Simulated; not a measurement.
## Will it converge? Tl7Hg4

Tl7Hg4 is taken as a small cell with a point defect and displaced atoms (not relaxed), 11 atoms in the cell.

```
Hg Tl
1.0
     0.12189    7.66373    5.91821
     3.72110   -3.73952    2.91840
     3.86960    3.87472   -2.93565
Hg Tl
4 7
Direct
  0.13289 0.11254 0.87925
  0.61854 0.62723 0.37711
  0.38250 0.37389 0.61221
  0.87387 0.85430 0.12333
  0.33111 0.83317 0.48105
  0.82718 0.32665 0.97664
  0.07642 0.25323 0.43490
  0.58413 0.76854 0.92077
  0.17055 0.67557 0.02195
  0.42092 0.26823 0.08281
  0.91506 0.75661 0.58213
```

Numbers behind element symbols give the atom's place in this list.

Computed with DFT, PBE, PAW, plane waves, scalar-relativistic in a development build ahead of 0.2.0.

```json
{
  "Plane-wave cutoff": "420 eV",
  "k-point mesh": "2×4×4 (Γ-centred)",
  "Occupations": "Fermi–Dirac smearing, 0.1 eV",
  "Valence electrons": "171",
  "Spin": "off"
}
```

The starting density is a sum of atomic densities corrected by a trained network, so it is already close to self-consistency.

Default run: converged in 8 iterations, with no gap on the k-mesh. The search for lower states is off, and runs that name a mixer don't switch to direct minimisation.

Task: Outcome with Anderson, β 1.0, history 12, no preconditioner (limit 50 iterations)?

Result: Converged in 10 iterations: the same free energy.

Task: Change to MSR1 mixing, preconditioner LDOS (limit 50 iterations). Does it converge, and to what?

Result: Converged in 8 iterations: the same free energy.

Task: What happens with direct minimisation (limit 150 iterations)?

Result: Converged in 6 iterations: the same free energy.

Task: Change to one k-point (Gamma), no switch to direct minimisation (limit 50 iterations). Does it converge, and to what?

Result: Converged in 13 iterations: free energy shifted by +489 meV/atom, forces change by up to 1.178 eV/Å, pressure 5.8 GPa against 2.1.

Task: Change to MSR1 mixing, preconditioner Resta (limit 50 iterations). Does it converge, and to what?

Result: Converged in 9 iterations: the same free energy, Resta's filter was dropped, as the levels read as a metal's, so the mixing went unfiltered.

Task: Rank these settings by the iterations they needed, fewest first.
A. linear mixing, β 1.0, Kerker
B. Anderson, β 1.0, history 12, no preconditioner
C. direct minimisation
D. MSR1 mixing, preconditioner LDOS

Result: C (6), D (8), B (10), A (19).

Machine: 2 threads of Intel(R) Xeon(R) Platinum 8375C CPU @ 2.90GHz, on a shared host.

Task: Estimate the wall time and peak memory of the default run on this machine.

Result: 18 s, 0.95 GiB (8 iterations, 20 k-points after symmetry).
